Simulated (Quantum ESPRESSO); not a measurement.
# ZnS: valence-band photoemission, part 2 of 15

What would valence photoemission of ZnS look like, and what sets its shape?

Quantum ESPRESSO 7.5; DFT, PBE, plane waves, ultrasoft GBRV pseudopotentials, scalar-relativistic (the session's first sound run).

So far. Step 2 (The base run: self-consistent run): At this level the gap is 2.24 eV on the k-mesh of the self-consistent run, which can miss the band edges.

The database entry behind the starting cell differs from later determinations by our own check (about 0.4 % short), so it need not match the best structure at ambient conditions.

### 3. The base run: levels for the DOS

The levels for the density of states are solved on the fixed potential, without another SCF cycle.

Contents of nscf.in:

```
&control
  calculation = 'nscf'
  prefix = 'pes'
  outdir = './tmp'
  pseudo_dir = './pp'
  verbosity = 'high'
/
&system
  ibrav = 0
  nat = 4
  ntyp = 2
  ecutwfc = 40.0
  ecutrho = 200.0
  occupations = 'smearing'
  nbnd = 38
  smearing = 'fd'
  degauss = 0.00147
/
&electrons
  conv_thr = 2.4e-08
  mixing_beta = 0.5
  electron_maxstep = 120
  diago_full_acc = .true.
/
ATOMIC_SPECIES
Zn 65.3800 zn_pbe_v1.uspp.F.UPF
S 32.0600 s_pbe_v1.4.uspp.F.UPF
CELL_PARAMETERS angstrom
 3.811000000 0.000000000 0.000000000
 -1.905500000 3.300422814 0.000000000
 0.000000000 0.000000000 6.234000000
ATOMIC_POSITIONS crystal
Zn 0.666666667 0.333333333 0.500000000
Zn 0.333333333 0.666666667 0.000000000
S 0.666666667 0.333333333 0.885000000
S 0.333333333 0.666666667 0.385000000
K_POINTS automatic
12 12 6 0 0 0
```

Launch:

```
$ OMP_NUM_THREADS=1 mpirun -n 4 pw.x -nk 4 -in nscf.in > nscf.out
```

The program printed:

```text
[banner, memory and clock lines left out]
Program PWSCF v.7.5 starts

          URL

     Atomic positions and unit cell read from directory:
     ./tmp/pes.save/

     Message from routine setup:
     using ibrav=0 with symmetry is DISCOURAGED, use correct ibrav instead

     G-vector sticks info

     bravais-lattice index     =            0
     lattice parameter (alat)  =       7.2017  a.u.
     unit-cell volume          =     529.1416 (a.u.)^3
     number of atoms/cell      =            4
     number of atomic types    =            2
     number of electrons       =        52.00
     number of Kohn-Sham states=           38
     kinetic-energy cutoff     =      40.0000  Ry
     charge density cutoff     =     200.0000  Ry
     Exchange-correlation=  SLA  PW   PBX  PBC
                           (   1   4   3   4   0   0   0)

     celldm(1)=   7.201746  celldm(2)=   0.000000  celldm(3)=   0.000000
     celldm(4)=   0.000000  celldm(5)=   0.000000  celldm(6)=   0.000000

     crystal axes: (cart. coord. in units of alat)
               a(1) = (   1.000000   0.000000   0.000000 )
               a(2) = (  -0.500000   0.866025   0.000000 )
               a(3) = (   0.000000   0.000000   1.635791 )

     reciprocal axes: (cart. coord. in units 2 pi/alat)
               b(1) = (  1.000000  0.577350 -0.000000 )
               b(2) = (  0.000000  1.154701  0.000000 )
               b(3) = (  0.000000 -0.000000  0.611325 )

     PseudoPot. # 1 for Zn read from file:
     ./pp/zn_pbe_v1.uspp.F.UPF
     Pseudo is Ultrasoft, Zval = 20.0
     Generated by new atomic code, or converted to UPF format
     Using radial grid of  943 points,  6 beta functions with:
                l(1) =   0
                l(2) =   0
                l(3) =   1
                l(4) =   1
                l(5) =   2
                l(6) =   2
     Q(r) pseudized with  8 coefficients,  rinner =    1.100   1.100   1.100
                                                       1.100   1.100

     PseudoPot. # 2 for S  read from file:
     ./pp/s_pbe_v1.4.uspp.F.UPF
     Pseudo is Ultrasoft + core correction, Zval =  6.0
     Generated by new atomic code, or converted to UPF format
     Using radial grid of  907 points,  6 beta functions with:
                l(1) =   0
                l(2) =   0
                l(3) =   1
                l(4) =   1
                l(5) =   2
                l(6) =   2
     Q(r) pseudized with  8 coefficients,  rinner =    1.300   1.300   1.300
                                                       1.300   1.300

     atomic species   valence    mass     pseudopotential
     Zn               20.00    65.38000     Zn( 1.00)
     S                 6.00    32.06000     S ( 1.00)

     12 Sym. Ops. (no inversion) found ( 6 have fractional translation)

                                    s                        frac. trans.

      isym =  1     identity

 cryst.   s( 1) = (     1          0          0      )
                  (     0          1          0      )
                  (     0          0          1      )

 cart.    s( 1) = (  1.0000000  0.0000000  0.0000000 )
                  (  0.0000000  1.0000000  0.0000000 )
                  (  0.0000000  0.0000000  1.0000000 )

      isym =  2     180 deg rotation - cart. axis [0,0,1]

 cryst.   s( 2) = (    -1          0          0      )    f =(  0.0000000 )
                  (     0         -1          0      )       (  0.0000000 )
                  (     0          0          1      )       (  0.5000000 )

 cart.    s( 2) = ( -1.0000000  0.0000000  0.0000000 )    f =(  0.0000000 )
                  (  0.0000000 -1.0000000  0.0000000 )       (  0.0000000 )
                  (  0.0000000  0.0000000  1.0000000 )       (  0.8178956 )

      isym =  3      60 deg rotation - cryst. axis [0,0,1]

 cryst.   s( 3) = (     1          1          0      )    f =( -0.0000000 )
                  (    -1          0          0      )       (  0.0000000 )
                  (     0          0          1      )       (  0.5000000 )

 cart.    s( 3) = (  0.5000000 -0.8660254  0.0000000 )    f =( -0.0000000 )
                  (  0.8660254  0.5000000  0.0000000 )       (  0.0000000 )
                  (  0.0000000  0.0000000  1.0000000 )       (  0.8178956 )

      isym =  4      60 deg rotation - cryst. axis [0,0,-1]

 cryst.   s( 4) = (     0         -1          0      )    f =( -0.0000000 )
                  (     1          1          0      )       (  0.0000000 )
                  (     0          0          1      )       (  0.5000000 )

 cart.    s( 4) = (  0.5000000  0.8660254  0.0000000 )    f =( -0.0000000 )
                  ( -0.8660254  0.5000000  0.0000000 )       (  0.0000000 )
                  (  0.0000000  0.0000000  1.0000000 )       (  0.8178956 )

      isym =  5     120 deg rotation - cryst. axis [0,0,1]

 cryst.   s( 5) = (     0          1          0      )
                  (    -1         -1          0      )
                  (     0          0          1      )

 cart.    s( 5) = ( -0.5000000 -0.8660254  0.0000000 )
                  (  0.8660254 -0.5000000  0.0000000 )
                  (  0.0000000  0.0000000  1.0000000 )

      isym =  6     120 deg rotation - cryst. axis [0,0,-1]

 cryst.   s( 6) = (    -1         -1          0      )
                  (     1          0          0      )
                  (     0          0          1      )

 cart.    s( 6) = ( -0.5000000  0.8660254  0.0000000 )
                  ( -0.8660254 -0.5000000  0.0000000 )
                  (  0.0000000  0.0000000  1.0000000 )

      isym =  7     inv. 180 deg rotation - cart. axis [0,1,0]

 cryst.   s( 7) = (     1          0          0      )    f =( -0.0000000 )
                  (    -1         -1          0      )       (  0.0000000 )
                  (     0          0          1      )       (  0.5000000 )

 cart.    s( 7) = (  1.0000000  0.0000000  0.0000000 )    f =( -0.0000000 )
                  (  0.0000000 -1.0000000  0.0000000 )       (  0.0000000 )
                  (  0.0000000  0.0000000  1.0000000 )       (  0.8178956 )

      isym =  8     inv. 180 deg rotation - cart. axis [1,0,0]

 cryst.   s( 8) = (    -1          0          0      )
                  (     1          1          0      )
                  (     0          0          1      )

 cart.    s( 8) = ( -1.0000000  0.0000000  0.0000000 )
                  (  0.0000000  1.0000000  0.0000000 )
                  (  0.0000000  0.0000000  1.0000000 )

      isym =  9     inv. 180 deg rotation - cryst. axis [1,-1,0]

 cryst.   s( 9) = (     0          1          0      )    f =( -0.0000000 )
                  (     1          0          0      )       (  0.0000000 )
[...]
13.6482  13.6482  18.8133  18.8133  18.8133  18.8133

     occupation numbers
[...]
0.0000   0.0000   0.0000   0.0000   0.0000   0.0000

          k = 0.0000 0.0962 0.0000 (  2261 PWs)   bands (ev):

  -118.0584-118.0584 -72.2290 -72.2289 -72.2275 -72.2275 -72.2275 -72.2275
[...]
14.6399  15.8110  16.4033  16.7141  18.8029  19.2894

     occupation numbers
[...]
0.0000   0.0000   0.0000   0.0000   0.0000   0.0000

          k = 0.0000 0.0962 0.1019 (  2266 PWs)   bands (ev):

  -118.0584-118.0584 -72.2289 -72.2289 -72.2275 -72.2275 -72.2275 -72.2275
[...]
14.4753  15.5911  16.7031  16.9744  18.7743  19.4896

     occupation numbers
[...]
0.0000   0.0000   0.0000   0.0000   0.0000   0.0000

          k = 0.0000 0.0962 0.2038 (  2272 PWs)   bands (ev):

  -118.0584-118.0584 -72.2289 -72.2289 -72.2275 -72.2275 -72.2275 -72.2275
[...]
14.1098  14.8447  17.4725  17.6855  19.0205  19.3920

     occupation numbers
[...]
0.0000   0.0000   0.0000   0.0000   0.0000   0.0000

          k = 0.0000 0.0962-0.3057 (  2268 PWs)   bands (ev):

  -118.0584-118.0584 -72.2289 -72.2289 -72.2275 -72.2275 -72.2275 -72.2275
[...]
13.9906  13.9906  18.4318  18.4318  18.6820  18.6820

     occupation numbers
[...]
0.0000   0.0000   0.0000   0.0000   0.0000   0.0000

          k = 0.0000 0.1925 0.0000 (  2243 PWs)   bands (ev):

  -118.0584-118.0584 -72.2289 -72.2289 -72.2276 -72.2275 -72.2275 -72.2275
[...]
occupation numbers
[...]
k = 0.0000 0.1925 0.1019 (  2264 PWs)   bands (ev):

  -118.0584-118.0584 -72.2289 -72.2289 -72.2276 -72.2275 -72.2275 -72.2275
[...]
occupation numbers
[...]
k = 0.0000 0.1925 0.2038 (  2270 PWs)   bands (ev):

  -118.0584-118.0584 -72.2289 -72.2289 -72.2276 -72.2275 -72.2275 -72.2275
[...]
occupation numbers
[...]
k = 0.0000 0.1925-0.3057 (  2268 PWs)   bands (ev):

  -118.0584-118.0584 -72.2289 -72.2289 -72.2276 -72.2276 -72.2275 -72.2275
[...]
occupation numbers
[...]
k = 0.0000 0.2887 0.0000 (  2253 PWs)   bands (ev):

  -118.0584-118.0584 -72.2289 -72.2289 -72.2276 -72.2276 -72.2276 -72.2275
[...]
occupation numbers
[...]
k = 0.0000 0.2887 0.1019 (  2249 PWs)   bands (ev):

  -118.0584-118.0584 -72.2289 -72.2289 -72.2276 -72.2276 -72.2276 -72.2275
[...]
occupation numbers
[...]
k = 0.0000 0.2887 0.2038 (  2251 PWs)   bands (ev):

  -118.0584-118.0584 -72.2289 -72.2289 -72.2276 -72.2276 -72.2275 -72.2275
[...]
occupation numbers
[...]
k = 0.0000 0.2887-0.3057 (  2266 PWs)   bands (ev):

  -118.0584-118.0584 -72.2289 -72.2289 -72.2276 -72.2276 -72.2275 -72.2275
[...]
occupation numbers
[...]
k = 0.0000 0.3849 0.0000 (  2262 PWs)   bands (ev):

[...]
k = 0.0000 0.3849 0.1019 (  2257 PWs)   bands (ev):

[...]
k = 0.0000 0.3849 0.2038 (  2256 PWs)   bands (ev):

[...]
k = 0.0000 0.3849-0.3057 (  2274 PWs)   bands (ev):

[...]
k = 0.0000 0.4811 0.0000 (  2262 PWs)   bands (ev):

[...]
k = 0.0000 0.4811-0.3057 (  2268 PWs)   bands (ev):

[...]
k = 0.0000-0.5774 0.0000 (  2272 PWs)   bands (ev):

[...]
k = 0.0000-0.5774 0.1019 (  2258 PWs)   bands (ev):

[...]
k = 0.0000-0.5774 0.2038 (  2272 PWs)   bands (ev):

[...]
k = 0.0000-0.5774-0.3057 (  2264 PWs)   bands (ev):

[...]
k = 0.0833 0.1443-0.3057 (  2266 PWs)   bands (ev):

[...]
k = 0.0833 0.2406-0.3057 (  2264 PWs)   bands (ev):

[...]
k = 0.0833 0.3368-0.3057 (  2262 PWs)   bands (ev):

[...]
k = 0.0833 0.4330-0.3057 (  2258 PWs)   bands (ev):

[...]
k = 0.0833 0.5292-0.3057 (  2264 PWs)   bands (ev):

[...]
k = 0.1667 0.2887-0.3057 (  2264 PWs)   bands (ev):

[...]
k = 0.1667 0.3849-0.3057 (  2256 PWs)   bands (ev):

[...]
k = 0.1667 0.4811-0.3057 (  2258 PWs)   bands (ev):

[...]
k = 0.1667 0.5774-0.3057 (  2250 PWs)   bands (ev):

[...]
k = 0.2500 0.4330 0.1019 (  2260 PWs)   bands (ev):

[...]
k = 0.2500 0.4330 0.2038 (  2258 PWs)   bands (ev):

[...]
k = 0.2500 0.4330-0.3057 (  2250 PWs)   bands (ev):

[...]
k = 0.2500 0.5292 0.0000 (  2255 PWs)   bands (ev):

  -118.0584-118.0584 -72.2289 -72.2289 -72.2276 -72.2276 -72.2276 -72.2276
[...]
occupation numbers
[...]
k = 0.2500 0.5292 0.1019 (  2268 PWs)   bands (ev):

  -118.0584-118.0584 -72.2289 -72.2289 -72.2276 -72.2276 -72.2276 -72.2276
[...]
occupation numbers
[...]
k = 0.2500 0.5292 0.2038 (  2262 PWs)   bands (ev):

  -118.0584-118.0584 -72.2289 -72.2289 -72.2276 -72.2276 -72.2276 -72.2276
[...]
occupation numbers
[...]
k = 0.2500 0.5292-0.3057 (  2262 PWs)   bands (ev):

  -118.0584-118.0584 -72.2289 -72.2289 -72.2276 -72.2276 -72.2276 -72.2276
[...]
occupation numbers
[...]
k = 0.3333 0.5774 0.0000 (  2277 PWs)   bands (ev):

  -118.0584-118.0584 -72.2289 -72.2289 -72.2276 -72.2276 -72.2276 -72.2276
[...]
16.4573  16.4573  16.9927  18.1132  18.1132  18.7272

     occupation numbers
[...]
0.0000   0.0000   0.0000   0.0000   0.0000   0.0000

          k = 0.3333 0.5774 0.1019 (  2262 PWs)   bands (ev):

  -118.0584-118.0584 -72.2289 -72.2289 -72.2276 -72.2276 -72.2276 -72.2276
[...]
16.8927  16.9361  16.9361  17.7604  18.4034  18.4034

     occupation numbers
[...]
0.0000   0.0000   0.0000   0.0000   0.0000   0.0000

          k = 0.3333 0.5774 0.2038 (  2271 PWs)   bands (ev):

  -118.0584-118.0584 -72.2289 -72.2289 -72.2276 -72.2276 -72.2276 -72.2276
[...]
16.6769  16.8022  17.1051  17.1051  19.6074  19.6074

     occupation numbers
[...]
1.0000   1.0000   0.0000   0.0000   0.0000   0.0000   0.0000   0.0000
     0.0000   0.0000   0.0000   0.0000   0.0000   0.0000

          k = 0.3333 0.5774-0.3057 (  2268 PWs)   bands (ev):

  -118.0584-118.0584 -72.2289 -72.2289 -72.2276 -72.2276 -72.2276 -72.2276
    -5.1650  -5.1650   0.6601   0.6601   0.6688   0.6688   0.8622   0.8622
     0.9407   0.9407   1.3219   1.3219   2.0605   2.0605   3.7245   3.7245
     5.5787   5.5787  11.3670  11.3670  13.3083  13.3083  14.1345  14.1345
    16.5411  16.5411  17.0736  17.0736  20.7364  20.7364

     occupation numbers
     1.0000   1.0000   1.0000   1.0000   1.0000   1.0000   1.0000   1.0000
     1.0000   1.0000   1.0000   1.0000   1.0000   1.0000   1.0000   1.0000
     1.0000   1.0000   1.0000   1.0000   1.0000   1.0000   1.0000   1.0000
     1.0000   1.0000   0.0000   0.0000   0.0000   0.0000   0.0000   0.0000
     0.0000   0.0000   0.0000   0.0000   0.0000   0.0000

     the Fermi energy is     7.9170 ev
     (compare with:     7.9174 eV, computed in scf)

     XML data file, pseudopotentials, collected wavefunctions

                                        0.00s GPU  (     753 calls)
```

Wall time 20 s (4 MPI ranks of Intel Xeon Platinum 8488C (Sapphire Rapids), shared host); 77 s of CPU time.

(Continued in part 3 of 15.)

[Logs are printed without paths, hosts, clocks, repeated set-up lines and the standing remarks that a program may print on its own settings, such as how far it seeks lower states.]

[Hosts, paths, dates, database ids (printed as entryN), source tags and the programs' standing remarks are cut or masked in the printed files.]

[Maps of the electrostatic potential energy from the unnamed code leave out the sawtooth potential of an applied field or a dipole correction, so their vacuum need not be flat; work functions include it.]

[Peak lists hold at most the 14 tallest peaks of each spectrum; further lines can be left out.]
